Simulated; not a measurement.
Theory: DFT PBE, scalar-relativistic, plane waves, PAW. All cells share a 420 eV cutoff and Γ-centred k meshes spaced at most about 0.3 Å⁻¹ (about 0.25 or finer for metals, 2π included). No spin polarisation.

All energies are static (0 K, no zero-point motion).

**Question.** Which of these relaxed structures of Be₃Cd₂O₃ is the lowest in energy?
A.

```xyz
8
Lattice="2.7395 0.0000 0.0000 -1.3698 2.3725 0.0000 0.0000 0.0000 20.3099" Properties=species:S:1:pos:R:3 pbc="T T T"
Be    0.0000    1.5817    8.8236
Be    1.3698    0.7908   11.4868
Be    0.0000    1.5817   20.3096
Cd    0.0000    0.0000    4.3792
Cd    0.0000    0.0000   15.9302
O     1.3698    0.7908    8.7992
O     0.0000    1.5817   11.5112
O     1.3698    0.7908   20.3096
```

B.

```xyz
8
Lattice="1.3704 0.7912 18.9751 -1.3704 0.7912 18.9751 0.0000 -1.5824 18.9751" Properties=species:S:1:pos:R:3 pbc="T T T"
Be    0.0000    0.0000   45.0100
Be    0.0000    0.0000   22.5114
Be    0.0000    0.0000    0.0084
Cd    0.0000    0.0000   49.4068
Cd    0.0000    0.0000   33.6813
O     0.0000    0.0000   41.4889
O     0.0000    0.0000   18.9852
O     0.0000    0.0000    7.0627
```

**Answer.** B. The other, A, lies 20 meV/atom higher. Forms: B R3m; A P3m1. Counting O atoms around Be and Cd (those within 1.25 times the shortest such distance or 1.15 times the sum of covalent radii; a plus sign parts nearer from farther groups; the shortest distance is added where it is long for a bond; a slash parts the counts of unlike sites): B has Be 3, Cd 3+3 from 4.6 Å/3+3 from 4.7 Å; A has Be 3, Cd 6+6 from 4.7 Å. Both come from invented guesses. The lowest form computed isn't among them: it has space group P3m1 (No. 156), 14.2 Å³/atom and lies 7 meV/atom below the best shown.

The k mesh leaves some 4 meV/atom of noise in the energy of each metallic cell. Weakly bound directions are ill-defined at this level, which has no dispersion term (R3m, P3m1), and this can change margins and order among such cells. Cells relaxed within their symmetry can be saddle points. Some structure types and database cells were kept out of the candidates from the start, so a known form may be missing.
